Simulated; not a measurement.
**Turning moments in Mn**

Mn is taken as an unrelaxed test cell, picked because its SCF is hard, 4 atoms in the cell.

```
CELL_PARAMETERS angstrom
2.87404 0.00000 0.00000
0.00000 2.87404 0.00000
0.00000 0.00000 5.74807
ATOMIC_POSITIONS crystal
Mn 0.00000 0.00000 0.00000
Mn 0.50000 0.50000 0.25000
Mn 0.00000 0.00000 0.50000
Mn 0.50000 0.50000 0.75000
```

Site labels below count the atoms in this order, from 1.

The calculation used DFT, LDA, PAW (an earlier, harder data set), plane waves, scalar-relativistic in a development build ahead of 0.2.0.

```
Plane-wave cutoff : 720 eV
k-point mesh      : 3×3×2 (Γ-centred)
Occupations       : Fermi–Dirac smearing, 0.03 eV
```

The mesh is coarse, so energy differences (and at times their sign) aren't converged.

Spins are non-collinear; moments are vectors (x, y, z) in μB. Without spin–orbit coupling a common rotation of all moments costs nothing, so only their relative directions matter.

Default search: extra SCF cycles where an unstable direction or a doubtful shell filling shows. With a search on, the program may also reshape the start on open shells.

Only this run was made, so its end need not be the lowest state of the cell.

**Question.** Start Mn1 (0.84, -0.20, -0.68), Mn2 (1.90, 0.06, -0.03), Mn3 (1.47, 0.83, -0.21), Mn4 (0.75, -2.02, 0.45); default search for lower states. What happens?

**Answer.** Not converged after 100 iterations. The residual is still falling at the end, but too slowly: by 4.0 decades in 100 iterations (from 4.0e+00 to 4.0e-04 eV); the run has run out of iterations.

Timing: the LDA single point behind this (4 atoms in its input) lasted 71 s of wall time on 2 threads (processor not recorded).
